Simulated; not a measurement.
Level of theory: DFT PBE, scalar-relativistic, plane waves, PAW. Cutoff 420 eV, Γ-centred meshes of about 0.25 Å⁻¹ or finer for metals and 0.3 Å⁻¹ for insulators (2π included), Gaussian smearing. No spin polarisation.

A search over trial structures of Si₄C gave this relaxed cell.

Space group I4_1/a:1 (No. 88). a = 7.942 Å, b = 7.942 Å, c = 5.051 Å, α = 90.00°, β = 90.00°, γ = 90.00°
| atom | site | symmetry | x | y | z |
| --- | --- | --- | --- | --- | --- |
| Si | 16f | 1 | 0.8167 | 0.0883 | 0.2100 |
| C | 4a | -4.. | 0.0000 | 0.0000 | 0.0000 |

Task: Is this structure dynamically stable?

Result: As far as tested, yes. The phonons on a 2×2×2 q mesh of the computed 10-atom cell show no imaginary mode. After random moves of the atoms it relaxes back. The optical modes at Γ run from 202 to 719 cm⁻¹ without the long-range field that lifts LO modes in polar insulators. Around Si lie 1 C at 1.93 Å and 3 Si at 2.34–2.42 Å; C is surrounded by 4 Si at 1.93 Å.

Wall times, where recorded: PBE cell relaxation (10 atoms), 42 s on one thread; PBE phonon run, 15 min on 3 threads. They ran on Intel Xeon at 2.7 GHz. This isn't a like-for-like benchmark. The hosts were shared with other jobs. The program was a development build.
